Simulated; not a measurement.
## ZrP (CsCl-type structure)

The computed numbers are results of PBEsol, scalar-relativistic (no spin polarisation) in a plane-wave PAW code at 420 eV, Γ-centred 10×10×10 mesh, 0.05 eV Gaussian smearing. The datasets are the program's generated set soft_2.

```
Zr P
1.0
     3.22229    0.00000    0.00000
     0.00000    3.22229    0.00000
     0.00000    0.00000    3.22229
Zr P
1 1
Direct
  0.00000 0.00000 0.00000
  0.50000 0.50000 0.50000
```

The start was a prototype's sites filled with these elements. The Crystallography Open Database lists the compound in space group Fm-3m (rock salt), so this is a trial structure.

Problem. Which orbitals carry the states at the Fermi level, and how many states are there?

Solution. Within 0.1 eV of it: Zr 4d 74 %, P 3p 23 % (shares among the projected shells). The density of states at the Fermi level is about 2.1 states/eV per cell, averaged over 0.3 eV.

Density of states (tetrahedra, averaged over 0.4 eV; states/eV per cell of 2 atoms; energy in eV from the Fermi level):

```json
{"E (eV)": "-6.45", "DOS": "0.01"}
{"E (eV)": "-6.05", "DOS": "0.15"}
{"E (eV)": "-5.65", "DOS": "0.29"}
{"E (eV)": "-5.25", "DOS": "0.61"}
{"E (eV)": "-4.85", "DOS": "1.33"}
{"E (eV)": "-4.45", "DOS": "1.84"}
{"E (eV)": "-4.05", "DOS": "1.16"}
{"E (eV)": "-3.65", "DOS": "1.10"}
{"E (eV)": "-3.25", "DOS": "1.11"}
{"E (eV)": "-2.85", "DOS": "0.96"}
{"E (eV)": "-2.45", "DOS": "0.89"}
{"E (eV)": "-2.05", "DOS": "0.92"}
{"E (eV)": "-1.65", "DOS": "0.76"}
{"E (eV)": "-1.25", "DOS": "1.12"}
{"E (eV)": "-0.85", "DOS": "2.07"}
{"E (eV)": "-0.45", "DOS": "1.60"}
{"E (eV)": "-0.05", "DOS": "2.11"}
{"E (eV)": "0.35", "DOS": "1.01"}
{"E (eV)": "0.75", "DOS": "0.52"}
{"E (eV)": "1.15", "DOS": "0.56"}
{"E (eV)": "1.55", "DOS": "1.96"}
{"E (eV)": "1.95", "DOS": "1.67"}
{"E (eV)": "2.35", "DOS": "1.58"}
{"E (eV)": "2.75", "DOS": "1.04"}
{"E (eV)": "3.15", "DOS": "1.36"}
{"E (eV)": "3.55", "DOS": "1.42"}
{"E (eV)": "3.95", "DOS": "1.27"}
```

The calculation's cell holds 17 valence electrons, an odd number. Without magnetic order each band takes two, so one stays part-filled and the crystal must be a metal. (Only strong correlation, outside this picture, could make a Mott insulator of it.) A formal count (Zr⁴⁺, P³⁻) leaves 1 electron a formula unit beyond the anions' closed shells. It goes into the bands above the anion p states, which fits the metal found.

Spin polarisation wasn't tried.

Time and hardware: the PBEsol single point behind this (2 atoms in its input) took 3.2 s of wall time on 4 threads (processor not recorded). The command was `dft run input.yaml --threads 4 --pin off --max-ram 4096MiB --backend cpu --events-out ev --progress --plain --runs-dir out`. The program was a development build.
